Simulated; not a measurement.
## Settings compared: YAgSb2

The input file (plane waves):

```yaml
crystal:
  lattice:
    - [4.316973, 0.0, 0.0]
    - [0.0, 4.316973, 0.0]
    - [0.0, 0.0, 10.580409]
  atoms:
    - { symbol: "Y", position: [0.25, 0.25, 0.2651] }
    - { symbol: "Y", position: [0.75, 0.75, 0.7349] }
    - { symbol: Sb, position: [0.25, 0.25, 0.8148] }
    - { symbol: Sb, position: [0.75, 0.75, 0.1852] }
    - { symbol: Ag, position: [0.75, 0.25, 0.0] }
    - { symbol: Ag, position: [0.25, 0.75, 0.0] }
    - { symbol: Sb, position: [0.75, 0.25, 0.5] }
    - { symbol: Sb, position: [0.25, 0.75, 0.5] }
  symmetry: { tolerance: 0.0003 }
kpoints:
  mp_grid: { grid: [4, 4, 2], shift: [0, 0, 0] }
magnetization:
  spin_polarized: false
scf:
  occupations: { method: gaussian, width: 0.2256 }
hamiltonian:
  pseudopotentials: { kind: paw }
  xc: pbe
basis:
  ecutwfc: 420
output:
  forces: true
  stress: true
  eigenvalues: true
  write_density: true
  write_potential: true
  elf: true
  volumetric_format: npy
relax:
  max_steps: 40
  cell: {}
```

Run with:

```bash
dft run input.yaml --threads 1 --pin off --max-ram 2560MiB --backend cpu --events-out ev --progress --plain --runs-dir out
```

Origin of the cell: a known structure type with other elements, at an estimated volume, so it need not be a known compound.

Output of this run (shortened):

```
SCF iter   1: F=—  HF=-48821.544100 eV  Δρ=1.79e-3  dr2=8.73e-3
SCF iter   2: F=—  HF=-48821.545677 eV  Δρ=1.11e-3  dr2=3.38e-3
SCF iter   3: F=—  HF=-48821.545826 eV  Δρ=2.07e-4  dr2=1.19e-4
SCF iter   4: F=—  HF=-48821.545802 eV  Δρ=8.98e-5  dr2=1.74e-5
SCF iter   5: F=—  HF=-48821.545785 eV  Δρ=2.25e-5  dr2=1.39e-6
SCF iter   6: F=—  HF=-48821.545785 eV  Δρ=6.42e-6  dr2=1.02e-7
SCF iter   7: F=-48821.545785 eV  HF=-48821.545785 eV  Δρ=5.36e-6  dr2=5.87e-8
relax step   1: F+E_penalty+E_count = -48821.545785 eV  Δ(F+E_penalty+E_count) = +0.000e0 eV  max|allowed force component| = 1.271e-1 eV/Å  Δτ_max = 0.0000 Å  P = -0.017 GPa  Ω = 197.179 Å³ […]
relax step   2: F+E_penalty+E_count = -48821.546705 eV  Δ(F+E_penalty+E_count) = -9.204e-4 eV  max|allowed force component| = 1.087e-1 eV/Å  Δτ_max = 0.0384 Å  P = -0.088 GPa  Ω = 197.848 Å³ […]
relax step   3: F+E_penalty+E_count = -48821.549178 eV  Δ(F+E_penalty+E_count) = -2.473e-3 eV  max|allowed force component| = 7.850e-3 eV/Å  Δτ_max = 0.0189 Å  P = -0.011 GPa  Ω = 197.343 Å³ […]
relax step   4: F+E_penalty+E_count = -48821.549200 eV  Δ(F+E_penalty+E_count) = -2.251e-5 eV  max|allowed force component| = 7.741e-3 eV/Å  Δτ_max = 0.0000 Å  P = -0.011 GPa  Ω = 197.343 Å³  stress off target by 1.46e-2 GPa […]
SCF 4 converged in 6 iterations: F = -48821.549200 eV  dr2 = 1.29e-11
basis re-selected at this cell: Δ(F+E_penalty+E_count) = -2.251e-5 eV, ΔP = +0.000 GPa vs the last step (what re-selecting the basis moved, of the pressure what is left beyond the Pulay corre […]
SCF converged after 6 iterations
Free energy (F): -48821.549200 eV
Harris-Foulkes:  -48821.549200 eV  (|F-HF|=0.00e0)
Internal energy: -48821.521477 eV  (E = F + TS)
E sigma→0 (E₀):  -48821.535339 eV
Entropy (-TS):   -0.027723 eV (-3.465 meV/atom)
Fermi energy:    12.589910 eV
--- Per-component energies (eV) ---
  E_band       = -1350.205091
  E_kinetic    = 2495.586985
  E_local      = -14199.086812  (includes V_loc(G=0)·N_el)
  E_nonlocal   = 1711.405656
  E_hartree    = 6407.064302
  E_xc         = -1273.193173
  E_vxc        = -1257.439461  (∫ρ·V_xc dr)
  E_paw        = -31760.451703  (= ΣΔE_a)
  E_vpaw       = -2914.800698  (= ΣTr[D̂ρ^β])
  E_aug_tail   = 0.000617  (compensation charges beyond the density's cutoff)
  E_ewald      = -12202.847349
  E_smearing   = -0.027723  (= −TS)
  Σ components = -48821.549200   (vs F -48821.549200, Δ=0.00e0)
--- Forces (eV/Å), atoms counted from 1 ---
  atom   1  Y      0.000000     0.000000    -0.007741
  atom   2  Y      0.000000     0.000000     0.007741
  atom   3  Sb     0.000000     0.000000     0.003714
  atom   4  Sb     0.000000     0.000000    -0.003714
  atom   5  Ag     0.000000     0.000000    -0.000000
  atom   6  Ag     0.000000     0.000000     0.000000
  atom   7  Sb     0.000000     0.000000     0.000000
  atom   8  Sb     0.000000     0.000000     0.000000
  max |Σ_I F_I| component: 1.30e-18 eV/Å
--- Stress (GPa, compression-positive) ---
       -0.008874       0.000000       0.000000
        0.000000      -0.008874       0.000000
        0.000000       0.000000      -0.014611
  P = ⅓ Tr σ = -0.0108 GPa (-0.108 kbar)
--- Relaxed structure (3 steps of the walk, 3 accepted, 1 SCFs on fresh bases) ---
  F+E_penalty+E_count = -48821.549200 eV   max|allowed force component| = 7.741e-3 eV/Å   (the final SCF, on the basis selected at the relaxed cell)
  cell:  # Å, volume = 197.3434 Å³
    - [4.322784, 0.0, 0.0]
    - [0.0, 4.322784, 0.0]
    - [0.0, 0.0, 10.560767]
  atoms:
    - { symbol: Y, position: [0.25, 0.25, 0.265728] }
    - { symbol: Y, position: [0.750000, 0.750000, 0.734272] }
    - { symbol: Sb, position: [0.25, 0.25, 0.816637] }
    - { symbol: Sb, position: [0.750000, 0.750000, 0.183363] }
    - { symbol: Ag, position: [0.750000, 0.25, 0.0] }
    - { symbol: Ag, position: [0.25, 0.750000, 0.0] }
    - { symbol: Sb, position: [0.750000, 0.25, 0.500000] }
    - { symbol: Sb, position: [0.25, 0.750000, 0.500000] }
```

The same input was run again with these changes:

1. `scf.algorithm` default → direct_min
2. `basis.ecutwfc` 420 → "400 eV"
3. `basis.ecutwfc` 420 → "44.1 Ry"
4. `scf.occupations.width` 0.2256 → default; `scf.occupations.method` gaussian → tetrahedron_uncorrected; `magnetization` { spin_polarized: false } → { spin_polarized: true } (starts: ferro); `basis.xc_grid` default → 2; typed moments: Y1 3, Y2 3, Sb3 2, Sb4 3, Ag5 1, Ag6 3, Sb7 2, Sb8 2

```
 run        end  SCF iterations  volume (Å³/atom)  max force component (eV/Å)  moment (μB)  ΔE(σ→0) (meV/atom)
base  converged              23             24.67                       0.008            –                   0
   1  converged              22             24.67                       0.008            –                0.00
   2  converged              23             24.67                       0.008            –                0.33
   3  converged              23             24.67                       0.008            –               -1.29
   4  converged              50             24.70                       0.005         0.00               21.11
```

Energies are compared only where functional, datasets, charge and starting cell are the same.

Caveats of the base run: no spin-orbit coupling, though heavy elements are present; the k mesh is coarse if the cell is a metal; the relaxation held the start's symmetry, so the end may be a saddle point; wide smearing.

Run 2: the cutoff lies below the datasets' advice.
Run 4: a starting moment was lost; forces and stress under tetrahedra may miss the slope of the energy.

The base run took 22 s on 1 thread of Intel(R) Xeon(R) 6975P-C (Granite Rapids), on a shared host, peak memory 0.56 GiB, from the program's own first density.
